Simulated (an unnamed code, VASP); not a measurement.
# One calculation of MgGe, two programs

INCAR

```
SYSTEM = MgGe
PREC     = Accurate       ! precision mode
ENCUT    = 520            ! plane-wave cutoff, eV
EDIFF    = 1E-6           ! SCF threshold, eV
ISMEAR   = 0              ! smearing method
SIGMA    = 0.1            ! smearing width, eV
LREAL    = .FALSE.        ! projectors in reciprocal space
LASPH    = .TRUE.         ! aspherical terms in the spheres
NELM     = 80             ! most SCF steps
ALGO     = Normal         ! electronic algorithm
ISIF     = 2              ! what is computed and relaxed
LWAVE    = .FALSE.        ! write WAVECAR
LCHARG   = .TRUE.         ! write CHGCAR
GGA      = PE             ! functional
LELF     = .TRUE.         ! ELF
LVHAR    = .TRUE.       
NBANDS   = 15             ! bands
```

Contents of KPOINTS:

```
regular mesh
0
G
  6 6 6
  0 0 0
```

Contents of POSCAR:

```
MgGe
1.0
    0.0000000000      2.7854737900      2.7854737900
    2.7854737900      0.0000000000      2.7854737900
    2.7854737900      2.7854737900      0.0000000000
Mg Ge
1 1
Direct
    0.0000000000      0.0000000000      0.0000000000
    0.5000000000      0.5000000000      0.5000000000
```

Input for the unnamed code:

```yaml
crystal:
  lattice:
    - [0.0, 2.78547379, 2.78547379]
    - [2.78547379, 0.0, 2.78547379]
    - [2.78547379, 2.78547379, 0.0]
  atoms:
    - { symbol: Mg, position: [0.0, 0.0, 0.0] }
    - { symbol: Ge, position: [0.5, 0.5, 0.5] }
basis:
  ecutwfc: 420
kpoints:
  mp_grid: { grid: [6, 6, 6] }
hamiltonian:
  xc: pbe
scf:
  occupations: { method: gaussian, width: 0.1 }
  lower_state_search: "off"
output:
  forces: true
  stress: true
  eigenvalues: true
```

Alike in both runs: task single point; functional PBE; k mesh 6 × 6 × 6; occupations gaussian, width 0.1 eV; no spin polarisation.

|  | VASP | unnamed code |
| --- | --- | --- |
| version | VASP 6.6.1 | unnamed code |
| potentials or method | VASP PAW PBE potentials, release 64 (Mg, Ge_d) | scalar-relativistic, plane waves, PAW |
| plane-wave cutoff (eV) | 520 | 420 |
| valence electrons in the cell | 16 | 24 |

```csv
,VASP,unnamed code,unnamed code less VASP
gap on the k mesh at the Fermi level (eV),none,none,-
pressure (GPa),0.6,0.8,+0.24
```

A gap of «none» marks a metal or a gap that the smearing closes. With one functional, cell and mesh, what is left measures potentials, basis and numerics. The two sets of potentials don't hold the same shells in valence.

Run times:

- unnamed code: 0.63 s of wall time on 1 thread of an Intel Xeon 6975P-C (Granite Rapids), started by `dft run input.yaml --threads 1 --pin off --max-ram 2048MiB --backend cpu --events-out ev --progress --plain --runs-dir out`.

Each time is that of a single run on a host shared with other jobs, which can slow it. A time includes anything else that the run computed. The unnamed code was a development build. These times show the scale of the cost.
